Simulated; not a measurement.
Method: DFT PBE, scalar-relativistic, plane waves, PAW. All cells share a 420 eV cutoff and Γ-centred k meshes spaced at most about 0.3 Å⁻¹ (about 0.25 or finer for metals, 2π included). No spin polarisation.

All energies are static (0 K, no zero-point motion).

Two relaxed structures of In₃B₂As:

1.

```
CELL_PARAMETERS angstrom
3.70188 0.00000 0.00000
-1.85094 3.20592 0.00000
0.00000 0.00000 9.20646
ATOMIC_POSITIONS crystal
In 0.33333 0.66667 0.71052
In 0.66667 0.33333 0.28948
In 0.00000 0.00000 0.00000
B 0.33333 0.66667 0.14860
B 0.66667 0.33333 0.85140
As 0.00000 0.00000 0.50000
```

2.

```
CELL_PARAMETERS angstrom
4.95897 0.00000 0.00000
-2.47949 4.29460 0.00000
0.00000 0.00000 5.98271
ATOMIC_POSITIONS crystal
In 0.00000 0.00000 0.00000
In 0.33333 0.66667 0.50000
In 0.33333 0.66667 0.00000
B 0.66667 0.33333 0.86501
B 0.66667 0.33333 0.13499
As 0.00000 0.00000 0.50000
```

Task: Which form is favoured at zero pressure, and by what margin per atom?

Result: Cell 1 is lower, by 281 meV/atom. Cell 1 has space group P-3m1 (No. 164), 18.2 Å³/atom and no gap on its mesh; cell 2 has space group P-6m2 (No. 187), 21.2 Å³/atom and no gap. The shortest distance is 2.50 Å (In–B) in cell 1 and 1.62 Å (B–B) in cell 2. Cell 2 holds B–B pairs (shortest 1.62 Å); in cell 1 the shortest B–B distance is 3.47 Å. The denser one is the lower, and pressure would at first widen the difference. Even the lower one lies +0.76 eV/atom against the reference forms of the elements (uncorrected), so neither is stable at this level. In cell 1, In on a site of symmetry 3m is surrounded by 3 B at 2.50 Å and 3 As at 2.89 Å; around B lie 6 In at 2.50–2.54 Å; around As lie 6 In at 2.89 Å; 1 more site not described. In cell 2, around In on its first site lie 3 In at 2.86 Å, 6 B at 2.97 Å and 2 As at 2.99 Å; B has 1 B at 1.62 Å and 6 In at 2.97 Å; As has 5 In at 2.86–2.99 Å; 2 more sites not described. Both come from invented guesses.

Cells relaxed within their symmetry can be saddle points.
